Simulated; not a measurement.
# GdCl3 (ReO3 type): equation of state and elastic constants

One table from this session's results is given with a row withheld; the runs are named, their logs left out.

Computed with an electronic-structure code (DFT PBE+U (U_eff = 6 eV on Gd 4f), scalar-relativistic, plane waves, PAW, unless a step's input says otherwise).

3 further runs of the same task are left out: 2 that didn't finish, 1 set aside as unsound or not needed. Runs told in other sessions of the task aren't counted.

### The structure to begin with

It takes space group Pm-3m (No. 221, cubic). The conventional cell has a = 5.365 Å, b = 5.365 Å, c = 5.365 Å, α = 90.00°, β = 90.00°, γ = 90.00°. Gd (site symmetry m-3m) is surrounded by 6 Cl at 2.68 Å. Cl (site symmetry 4/mmm) is surrounded by 2 Gd at 2.68 Å.

Coordinates:

```xyz
4
Lattice="5.3650 0.0000 0.0000 0.0000 5.3650 0.0000 0.0000 0.0000 5.3650" Properties=species:S:1:pos:R:3 pbc="T T T"
Gd    0.0000    0.0000    0.0000
Cl    2.6825    0.0000    0.0000
Cl    0.0000    0.0000    2.6825
Cl    0.0000    2.6825    0.0000
```

This cell comes from an earlier session at PBE+U (U_eff = 6 eV on Gd 4f): 38.605 Å³/atom at 0.01 GPa, on a 4×4×4 mesh.

Volume factors to run: 0.980, 1.020, 0.960, 1.040, 1.070, 1.100, 0.945.

The first run:

The input, input.yaml:

```yaml
crystal:
  lattice:
    - [5.3289766655, 0.0, 0.0]
    - [0.0, 5.3289766655, 0.0]
    - [0.0, 0.0, 5.3289766655]
  atoms:
    - { symbol: Gd, position: [0.0, 0.0, 0.0], spin: 7.65 }
    - { symbol: Cl, position: [0.5, 0.0, 0.0] }
    - { symbol: Cl, position: [0.0, 0.0, 0.5] }
    - { symbol: Cl, position: [0.0, 0.5, 0.0] }
basis:
  ecutwfc: 420
  ecutrho_ratio: 4
kpoints:
  mp_grid: { grid: [4, 4, 4] }
hamiltonian:
  xc: pbe
  hubbard:
    sites:
      - { species: Gd, l: f, u_eff: 6.0, starting_ns: start.occupation_matrices }
    ns_hold: { iters: 6 }
scf:
  occupations: { method: gaussian, width: 0.05 }
  lower_state_search: "off"
output:
  forces: true
  stress: true
  eigenvalues: true
  populations: true
  hubbard: { sites: [{ species: Gd, l: f }] }
magnetization:
  spin_polarized: true
```

start.occupation_matrices holds the open shells' occupation matrices from the neighbouring geometry.

The run is started by

```sh
dft run input.yaml --threads 2 --pin off --max-ram 2662MiB --backend cpu --events-out ev --progress --plain --runs-dir out
```

Steps of the session up to this table: At 0.980 of the relaxed volume; At 1.020 of the relaxed volume; At 0.960 of the relaxed volume; At 1.040 of the relaxed volume; At 1.070 of the relaxed volume; At 1.100 of the relaxed volume; At 0.945 of the relaxed volume.

One table of the session follows, with a row left open; its other results are not shown here.

It belongs to the step «The fit». 

```
volume (Å³/atom)  energy (meV/atom)  pressure (GPa)  gap (eV)  moment of atom 1 (μB)
          36.482              14.13            2.23      3.85                   6.94
          37.061               7.29            1.56      3.83                   6.95
          37.833               1.78            0.74      3.82                   6.95
          38.605               0.00            0.01      3.80                   6.96
          39.377               1.56           -0.65      3.78                   6.96
          40.149               6.14           -1.24      3.75                   6.96
          41.308                  ?               ?         ?                      ?
          42.466              34.94           -2.67      3.67                   6.97
```

**Question.** Estimate the row for volume (Å³/atom) = 41.308.

Worked estimate for «energy (meV/atom)». A straight line through the neighbours (40.149, 6.14) and (42.466, 34.94) gives 6.14 + (34.94 − 6.14) × (41.308 − 40.149) / (42.466 − 40.149) = 20.55; a parabola fitted to 3 rows on both sides gives 17.72.

**Answer.** energy (meV/atom): 17.96; pressure (GPa): -2.01; gap (eV): 3.71; moment of atom 1 (μB): 6.97. In «energy (meV/atom)» the line misses by +2.59 and the parabola by -0.24.

Caveats from the session: Warnings in the runs' records: xc potential rough in thin density, stability check not made.

Time and hardware: 9 of the runs behind this (inputs of 4 atoms) needed 5.1 to 28 s of wall time each (median 6.5 s), on 2 threads of Arm Neoverse V2. Among them: PBE+U single point (7 runs), 5.1 to 7.6 s each; PBE+U elastic-constant run, 22 s. This isn't a like-for-like benchmark. The hosts were shared with other jobs. The program was a development build.
